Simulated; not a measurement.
## Turning moments in MnNi

We look at MnNi: a test cell of our own (not relaxed), with 2 atoms per cell.

```yaml
crystal:
  lattice:
    - [2.48580, 0.00000, 0.00000]
    - [0.00000, 2.48580, 0.00000]
    - [0.00000, 0.00000, 3.51550]
  atoms:
    - { symbol: Mn, position: [0.00000, 0.00000, 0.00000] }
    - { symbol: Ni, position: [0.50000, 0.50000, 0.50000] }
```

Numbers behind element symbols give the atom's place in this list.

All numbers below come from an electronic-structure code, DFT, PBE, norm-conserving potentials, plane waves, scalar-relativistic.

- Plane-wave cutoff: 1400 eV
- k-point mesh: 4×4×3 (Γ-centred)
- Occupations: Gaussian smearing, 0.1 eV
- Valence electrons: 33

Site vectors of these older runs were integrated over wider regions than atomic spheres, and need not add up to the total.

The mesh is coarse, so energy differences (and at times their sign) aren't converged.

Spins are non-collinear; moments are vectors (x, y, z) in μB. Without spin–orbit coupling a common rotation of all moments costs nothing, so only their relative directions matter.

Default search: extra SCF cycles where an unstable direction or a doubtful shell filling shows. With a search on, the program may also reshape the start on open shells.

Only this run was made, so its end need not be the lowest state of the cell.

Q: Start Mn1 (-0.31, 0.38, 0.34), Ni2 (-2.23, -1.32, 0.22); default search for lower states. What happens?

A: It converges in 33 iterations: sizes Mn1 2.04, Ni2 0.44 μB (all parallel), net moment 2.51 μB; the program warns that the starting moments weren't kept.

Run time: the PBE single point behind this (2 atoms in its input) needed 38 s of wall time on 2 threads (processor not recorded). The program was a development build.
